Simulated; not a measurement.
All numbers below come from DFT PBE, scalar-relativistic, plane waves, PAW. All cells share a 420 eV cutoff and Γ-centred k meshes spaced at most about 0.3 Å⁻¹ (about 0.25 or finer for metals, 2π included). No spin polarisation.

These are static total energies at zero pressure.

Two forms of Cs3Tl3N2 were relaxed alike.

A.

```yaml
crystal:
  lattice:
    - [7.56221, 0.00000, 0.00000]
    - [-3.78111, 6.54907, 0.00000]
    - [0.00000, 0.00000, 5.62211]
  atoms:
    - { symbol: Cs, position: [0.33083, 0.00000, 0.50000] }
    - { symbol: Cs, position: [0.66917, 0.66917, 0.50000] }
    - { symbol: Cs, position: [0.00000, 0.33083, 0.50000] }
    - { symbol: Tl, position: [0.64620, 0.00000, 0.00000] }
    - { symbol: Tl, position: [0.35380, 0.35380, 0.00000] }
    - { symbol: Tl, position: [0.00000, 0.64620, 0.00000] }
    - { symbol: N, position: [0.33333, 0.66667, 0.00000] }
    - { symbol: N, position: [0.66667, 0.33333, 0.00000] }
```

B.

```yaml
crystal:
  lattice:
    - [5.71133, 0.00000, 0.00000]
    - [0.00000, 5.84764, 0.00000]
    - [0.00000, 0.00000, 13.38869]
  atoms:
    - { symbol: Cs, position: [0.50000, 0.50000, 0.71730] }
    - { symbol: Cs, position: [0.50000, 0.50000, 0.28270] }
    - { symbol: Cs, position: [0.00000, 0.50000, 0.00000] }
    - { symbol: Tl, position: [0.00000, 0.50000, 0.50000] }
    - { symbol: Tl, position: [0.50000, 0.00000, 0.00000] }
    - { symbol: Tl, position: [0.50000, 0.00000, 0.50000] }
    - { symbol: N, position: [0.00000, 0.00000, 0.95649] }
    - { symbol: N, position: [0.00000, 0.00000, 0.04351] }
```

**Question.** Which would you expect to be lower, and how large is the difference?

**Answer.** B is lower, by 236 meV/atom. A has space group P-62m (No. 189), 34.8 Å³/atom and no gap on its mesh; B has space group Pmmm (No. 47), 55.9 Å³/atom and no gap. The shortest distance is 2.45 Å (Tl–N) in A and 1.17 Å (N–N) in B. B holds N–N pairs (shortest 1.17 Å); in A the shortest N–N distance is 4.37 Å. The lower one is the more open, so pressure narrows the difference. Even the lower one lies +0.23 eV/atom against the reference forms of the elements (uncorrected), so neither is stable at this level. In A, Cs is surrounded by 6 Tl at 3.69–3.82 Å, 4 N at 3.78 Å and 6 Cs at 4.33–4.38 Å; Tl is surrounded by 2 N at 2.45 Å and 6 Cs at 3.69–3.82 Å; N is surrounded by 3 Tl at 2.45 Å and 6 Cs at 3.78 Å. In B, around Cs on a site of symmetry mm2 lie 4 Tl at 4.08–4.12 Å and 2 Cs at 4.74 Å; around Tl on its first site lie 4 Cs at 4.08 Å and 4 Tl at 4.09 Å; N has 1 N at 1.17 Å, 2 Tl at 2.91 Å and 2 Cs at 2.98 Å; 3 more sites not described. Both come from invented guesses. The lowest form computed isn't among them: it has space group R-3m (No. 166), 44.6 Å³/atom and lies 31 meV/atom below the best shown.

Spin–orbit coupling, which can matter for Tl, is left out. Cells relaxed within their symmetry can be saddle points. Some types were kept out of the candidates beforehand, so the set may lack a known form.
